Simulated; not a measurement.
Elements on the sites of an ideal diamond lattice, at a guessed lattice constant:

```xyz
20
Lattice="2.7741 2.7741 5.5481 -2.7741 -2.7741 5.5481 8.3222 -5.5481 2.7741" Properties=species:S:1:pos:R:3 pbc="T T T"
Si    5.5481   -2.7741    2.7741
Si    5.5481   -5.5481    5.5481
Si    8.3222   -2.7741    5.5481
Si    0.0000    0.0000    0.0000
Si    4.1611   -4.1611    9.7092
Si   -1.3870   -1.3870    6.9351
Si    1.3870   -1.3870    9.7092
Si    4.1611   -1.3870    6.9351
Si    1.3870   -4.1611    6.9351
Si    1.3870   -1.3870    4.1611
Ge    2.7741    0.0000    2.7741
Ge    2.7741   -2.7741    5.5481
Ge    5.5481    0.0000    5.5481
Ge    5.5481   -2.7741    8.3222
Ge    0.0000    0.0000    5.5481
Ge    2.7741    0.0000    8.3222
Ge    6.9351   -4.1611    6.9351
Ge    6.9351   -4.1611   12.4832
Ge    4.1611   -4.1611    4.1611
Ge    1.3870    1.3870    6.9351
```

Cell and atoms were relaxed without symmetry on coarser meshes and computed once more. Theory: DFT PBE, scalar-relativistic, plane waves, PAW.

Cutoff 420 eV; k points 6×5×4 on the computed 20-atom cell (Γ-centred); Gaussian smearing, width 0.02 eV; no spin polarisation.

The relaxation ran on 2×2×2 (shifted) and then 3×3×2 k points with a smearing of 0.1 eV, from sites shaken by 0.02 Å.

Problem. What does the relaxation give?

Solution. A volume of 21.95 Å³/atom and a gap on the mesh of 0.62 eV. It lies 0.02 eV/atom above the elements' standard states (static lattices, no corrections for gases). The atoms leave their sites by 0.04 Å (root mean square) and 0.06 Å at most, and the cell stretches by up to 0.2 % at fixed volume.

```
CELL_PARAMETERS angstrom
2.80107 2.80308 5.59307
-2.80680 -2.80564 5.59726
8.39357 -5.59255 2.79454
ATOMIC_POSITIONS crystal
Si 0.20362 0.99556 0.59920
Si 0.09803 0.49751 0.80026
Si 0.59482 0.99478 0.80028
Si 0.00249 0.99555 0.00139
Si 0.57017 0.87752 0.60218
Si 0.37202 0.87754 0.99841
Si 0.77970 0.87754 0.19858
Si 0.67703 0.37659 0.39915
Si 0.17793 0.87759 0.40206
Si 0.27588 0.37659 0.20154
Ge 0.40225 0.00206 0.19911
Ge 0.30464 0.50317 0.39844
Ge 0.80102 0.00208 0.40153
Ge 0.69696 0.50320 0.59833
Ge 0.49503 0.50319 0.00223
Ge 0.90279 0.50311 0.20222
Ge 0.46987 0.36927 0.80028
Ge 0.97303 0.87199 0.80028
Ge 0.07754 0.36996 0.60139
Ge 0.87865 0.36998 0.99921
```

An odd mesh misses points on the zone edge, so a gap read on it can be too wide.

Cost: 2 runs of about 4.9 core-minutes in all (earlier runs that led there not counted), on Intel Xeon 6975P-C (Granite Rapids) (shared hosts).